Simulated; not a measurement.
TlF: from a first guess to the relaxed zincblende type

First guess:

```xyz
2
Lattice="0.0000 2.6162 2.6162 2.6162 0.0000 2.6162 2.6162 2.6162 0.0000" Properties=species:S:1:pos:R:3 pbc="T T T"
Tl    0.0000    0.0000    0.0000
F     1.3081    1.3081    1.3081
```

These are results of DFT, PBE, PAW with the program's default frozen-core files, scalar-relativistic, not measurements.

Cell and atoms relax within the symmetry of the start on a 13×13×13 k mesh with 0.05 eV Fermi–Dirac smearing.

The start is built from a prototype, known or not as a phase of this compound; the cutoff is 420 eV.

Spin–orbit coupling is left out, though it moves levels of the heavy atoms by tenths of an eV or more.

(1) What is the pressure of the first guess?

(2) What does it relax to?

(3) How much energy does the relaxation release?

## Answers

(1) 33.2 GPa.

(2) a = 6.158 Å, b = 6.158 Å, c = 6.158 Å, α = 90.00°, β = 90.00°, γ = 90.00° (conventional cell), 29.19 Å³ per atom:
```
CELL_PARAMETERS angstrom
0.00000 3.07896 3.07896
3.07896 0.00000 3.07896
3.07896 3.07896 0.00000
ATOMIC_POSITIONS crystal
Tl 0.00000 0.00000 0.00000
F 0.25000 0.25000 0.25000
```

(3) 740 meV/atom.

The run behind this (2 atoms in its input) took 55 s of wall time on one thread (processor not recorded). The program was a development build.
